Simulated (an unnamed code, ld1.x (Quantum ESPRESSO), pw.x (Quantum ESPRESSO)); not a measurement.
tin (Sn): does the TM potential hold in the solid?

tin, norm-conserving Troullier–Martins (Kleinman–Bylander form), made with ld1.x (Quantum ESPRESSO) 7.5 (PBE, scalar-relativistic). Core [Kr] 4d10, reference 5s2 5p1.5 (charge +0.5). Waves: 5s (bound): rc 1.65 bohr; 5p (bound): rc 2.40 bohr; 5d channel at 0.05 Ry: rc 2.30 bohr. Local part: all-electron potential smoothed inside 1.30 bohr (lloc = -2). Core correction: none.

Crystal test: bcc Sn in pw.x 7.5, no spin, 12³ k-points, Fermi–Dirac smearing 0.01 Ry, cutoffs 75/300 Ry. The reference is all-electron LAPW (unnamed code) with the same functional, mesh and smearing; V0 and B0 come from Birch–Murnaghan fits to the pressures at five volumes. Errors are pseudo minus all-electron; Δ is the rms difference of the E(V) curves that follow from these fits, minima aligned, over ±6 % about the mean V0. Mesh and smearing are coarse, so the numbers serve the comparison and aren't converged zero-temperature values; the lattice is a test structure that the element need not adopt.

```json
{"V (Å³/atom)": "26.399", "P all-electron (GPa)": "2.38", "P pseudo (GPa)": "-0.53"}
{"V (Å³/atom)": "27.093", "P all-electron (GPa)": "0.96", "P pseudo (GPa)": "-1.60"}
{"V (Å³/atom)": "27.788", "P all-electron (GPa)": "-0.26", "P pseudo (GPa)": "-2.15"}
{"V (Å³/atom)": "28.483", "P all-electron (GPa)": "-1.32", "P pseudo (GPa)": "-2.77"}
{"V (Å³/atom)": "29.177", "P all-electron (GPa)": "-2.23", "P pseudo (GPa)": "-3.48"}
```

All-electron: a0 = 3.809 Å (V0 = 27.63 Å³/atom), B0 = 46.7 GPa.

Pseudopotential: mean pressure error (GPa): -2.01. The pressure does not cross zero within the volumes sampled, so no fit is given. This is a poor potential for the solid. Note: ghost state, extra bound levels that the all-electron valence spectrum of the same l lacks: s at -40.3 eV. A true bound ghost makes a file unfit for plane-wave use. The logarithmic derivative shows an extra or strongly shifted pseudo pole above the reference energy (d near 1.21 Ry).

Problem. At the middle volume, how do free energy and pressure move when the wave cutoff is lowered (ecutrho kept at four times it)?

Solution.

```json
{"cutoff (Ry)": "34", "shift of F (meV/atom)": "+398.9", "shift of P (GPa)": "-2.08"}
{"cutoff (Ry)": "45", "shift of F (meV/atom)": "+305.6", "shift of P (GPa)": "-3.99"}
{"cutoff (Ry)": "60", "shift of F (meV/atom)": "+36.5", "shift of P (GPa)": "-1.66"}
```

The run at the middle volume (72 k-points, 57 iterations) took about 77 s on one core of a shared host (Neoverse-V2, 32 threads, 247 GiB, load 26).
